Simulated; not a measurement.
Method: DFT PBE, scalar-relativistic, plane waves, PAW. Cutoff 420 eV, Γ-centred meshes of about 0.25 Å⁻¹ or finer for metals and 0.3 Å⁻¹ for insulators (2π included), Gaussian smearing. No spin polarisation.

Temperature and zero-point effects are left out.

Two relaxed structures of WF3:

1.

```cif
data_structure
_symmetry_space_group_name_H-M 'C2/m'
_symmetry_Int_Tables_number 12
_cell_length_a 4.6112
_cell_length_b 7.9866
_cell_length_c 6.2868
_cell_angle_alpha 90.000
_cell_angle_beta 104.237
_cell_angle_gamma 90.000
_cell_volume 224.41
loop_
_atom_site_label
_atom_site_type_symbol
_atom_site_symmetry_multiplicity
_atom_site_Wyckoff_symbol
_atom_site_fract_x
_atom_site_fract_y
_atom_site_fract_z
_atom_site_occupancy
W1 W 4 g 0.50000 0.33335 0.00000 1
F1 F 4 i 0.75294 0.00000 0.77326 1
F2 F 8 j 0.74066 0.16453 0.22690 1
```

2.

```cif
data_structure
_symmetry_space_group_name_H-M 'P2_1/m'
_symmetry_Int_Tables_number 11
_cell_length_a 6.4328
_cell_length_b 2.6561
_cell_length_c 7.6747
_cell_angle_alpha 90.000
_cell_angle_beta 114.473
_cell_angle_gamma 90.000
_cell_volume 119.35
loop_
_atom_site_label
_atom_site_type_symbol
_atom_site_symmetry_multiplicity
_atom_site_Wyckoff_symbol
_atom_site_fract_x
_atom_site_fract_y
_atom_site_fract_z
_atom_site_occupancy
W1 W 2 e 0.15141 0.75000 0.15699 1
F1 F 2 e 0.44025 0.25000 0.28299 1
F2 F 2 e 0.21908 0.25000 0.95224 1
F3 F 2 e 0.91664 0.75000 0.66774 1
```

Task: Which form is favoured at zero pressure, and by what margin per atom?

Result: Cell 1 is lower, by 234 meV/atom. Cell 1 has space group C2/m (No. 12), 14.0 Å³/atom and a gap of 0.52 eV on its mesh; cell 2 has space group P2_1/m (No. 11), 14.9 Å³/atom and no gap. Counting F atoms around W (those within 1.25 times the shortest such distance or 1.15 times the sum of covalent radii, 1.27 where that leaves under three), cell 1 has W 6 and cell 2 has W 7. Both come from trial cells of a structure search.

No dispersion correction is applied, so the spacing and binding between layers, chains or molecules are poorly described (C2/m, P2_1/m), and this can change margins and order among such cells. These runs have no spin–orbit coupling, which can matter for W. Kohn–Sham gaps at this level usually fall short of measured ones. A magnetic state wasn't ruled out in cells without spin, among them P2_1/m. With atoms moved at random, cell 1 came back. Cell 2 had no clear such test and can be a saddle point.

Wall time of the runs, where recorded: PBE cell relaxation (2 runs, 8 atoms), 40 to 57 s each on one thread; PBE phonon run, 20 min on 3 threads. They ran on Intel Xeon 6975P-C (Granite Rapids). Launch command of the longest: `dft run input.yaml --threads 3 --pin off --max-ram 7680MiB --backend cpu --events-out ev --progress --plain --runs-dir out`. Each time covers all that its run computed. The hosts were shared, so the times are rough. The program was a development build.
